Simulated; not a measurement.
Level of theory: DFT PBE, scalar-relativistic, plane waves, PAW. Settings: cutoff 420 eV, Γ-centred meshes spaced at most about 0.3 Å⁻¹, and about 0.25 Å⁻¹ or finer for metals (2π included), Gaussian smearing. No spin polarisation.

These are static total energies at zero pressure.

Two forms of BeCd2S2 were relaxed alike.

A.

```yaml
crystal:
  lattice:
    - [3.53382, 0.00000, 0.00000]
    - [-1.76691, 3.06038, 0.00000]
    - [0.00000, 0.00000, 12.05982]
  atoms:
    - { symbol: Be, position: [0.66667, 0.33333, 0.00000] }
    - { symbol: Cd, position: [0.00000, 0.00000, 0.64657] }
    - { symbol: Cd, position: [0.00000, 0.00000, 0.35343] }
    - { symbol: S, position: [0.66667, 0.33333, 0.50000] }
    - { symbol: S, position: [0.33333, 0.66667, 0.00000] }
```

B.

```yaml
crystal:
  lattice:
    - [3.54107, 0.00000, 0.00000]
    - [-1.77053, 3.06666, 0.00000]
    - [0.00000, 0.00000, 24.03877]
  atoms:
    - { symbol: Be, position: [0.00000, 0.00000, 0.25000] }
    - { symbol: Be, position: [0.00000, 0.00000, 0.75000] }
    - { symbol: Cd, position: [0.33333, 0.66667, 0.57282] }
    - { symbol: Cd, position: [0.66667, 0.33333, 0.07282] }
    - { symbol: Cd, position: [0.33333, 0.66667, 0.92718] }
    - { symbol: Cd, position: [0.66667, 0.33333, 0.42718] }
    - { symbol: S, position: [0.00000, 0.00000, 0.00000] }
    - { symbol: S, position: [0.00000, 0.00000, 0.50000] }
    - { symbol: S, position: [0.33333, 0.66667, 0.25000] }
    - { symbol: S, position: [0.66667, 0.33333, 0.75000] }
```

**Question.** Which form is favoured at zero pressure, and by what margin per atom?

**Answer.** B is lower, by 16 meV/atom. A has space group P-6m2 (No. 187), 26.1 Å³/atom and no gap on its mesh; B has space group P6_3/mmc (No. 194), 26.1 Å³/atom and no gap. In A, Be is surrounded by 3 S at 2.04 Å; Cd is surrounded by 3 S at 2.70 Å; S on its first site has 6 Cd at 2.70 Å; 1 more site not described. In B, Be has 3 S at 2.04 Å; Cd has 3 S at 2.69 Å; around S on a site of symmetry -3m lie 6 Cd at 2.69 Å; 1 more site not described. Both come from invented guesses.

For metals, differences of a few meV/atom aren't resolved. Weakly bound directions are ill-defined at this level, which has no dispersion term (P-6m2, P6_3/mmc), and this can change margins and order among such cells. Cells relaxed within their symmetry can be saddle points.
